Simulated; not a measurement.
Prototype screening

Method: DFT r2SCAN, scalar-relativistic, plane waves, PAW. Settings: cutoff 500 eV, Γ-centred meshes no coarser than 0.19 Å⁻¹ for metals and 0.3 Å⁻¹ for insulators (2π included), Gaussian smearing.

Each formula was placed on the sites of the named type and relaxed at zero pressure without lowering the symmetry. No run is spin-polarised. The smearing is 0.1 eV for metals and 0.01 to 0.02 eV otherwise. Energies over the elements count from the elements' standard structures at the same level, with no empirical corrections.

The k mesh leaves about 4 meV/atom of noise in metals. Spin–orbit coupling is left out.

```csv
formula,started on type,final group,a or a / b (Å),c (Å),V (Å³/atom),E over elements (eV/atom),gap on mesh (eV)
BaBe,zinc blende,F-43m,?,?,?,1.18,0.00
Ga2Si3,A-type sesquioxide,P-3m1,3.80,7.28,18.2,0.34,0.00
Sb2P,cubic Laves (C15),Fd-3m,8.54,8.54,26.0,1.11,0.00
TiC2,beta-cristobalite,Fd-3m,9.26,9.26,33.1,2.54,0.00
Ga2Si3,tetradymite,R-3m,?,?,?,0.35,0.00
```

(1) Cell and volume of BaBe on the zinc blende type?

(2) Cell and volume of Ga2Si3 on the tetradymite type?

## Answers

(1) a = 7.32 Å, c = 7.32 Å, V = 49.0 Å³/atom

(2) a = 3.67 Å, c = 22.54 Å, V = 17.6 Å³/atom

Cost: 5 runs of about 8.5 core-minutes in all, on Arm Neoverse V2, Arm Neoverse V1, Intel Xeon 6975P-C (Granite Rapids) (shared hosts).